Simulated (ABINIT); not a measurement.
CrN, 2 atoms in the cell. The structure is cubic, space group Pm-3m (No. 221). The conventional cell has a = 2.606 Å, b = 2.606 Å, c = 2.606 Å, α = 90.00°, β = 90.00°, γ = 90.00°. Cr (site symmetry m-3m) has 8 N at 2.26 Å as nearest neighbours. N (site symmetry m-3m) has 8 Cr at 2.26 Å as nearest neighbours. The cell comes from a database or a generator and needn't be the stable form of this composition.

* Program: ABINIT 10.8.3 (patched build)
* Task: single point
* Functional: PBEsol
* Potentials or basis: JTH PAW PBE v2.0
* Cutoff: 707 eV
* k mesh: 10 × 10 × 10
* Occupations: fermi-dirac, width 0.05 eV
* Spin: collinear spin, ferromagnetic start
* Starting moments: [3.0, 0.0] μB
* Hubbard terms: Cr d U = 0 eV
* Double counting (usepawu): 1
* Fine-grid cutoff: 1306.15 eV

Potentials or basis: JTH PAW PBE v2.0.

Launch:

```sh
$ abinit run.abi > log 2>&1
```

Hardware: 1 thread of Arm Neoverse V2, on a shared host.

Problem. Estimate the wall time of this run.

Solution. Wall time 58 s on 1 thread of Arm Neoverse V2, with other jobs on the host, peak memory 0.14 GiB. Counts: scf iterations 19, mpi ranks 1, k points 56, bands 15, plane waves 772.
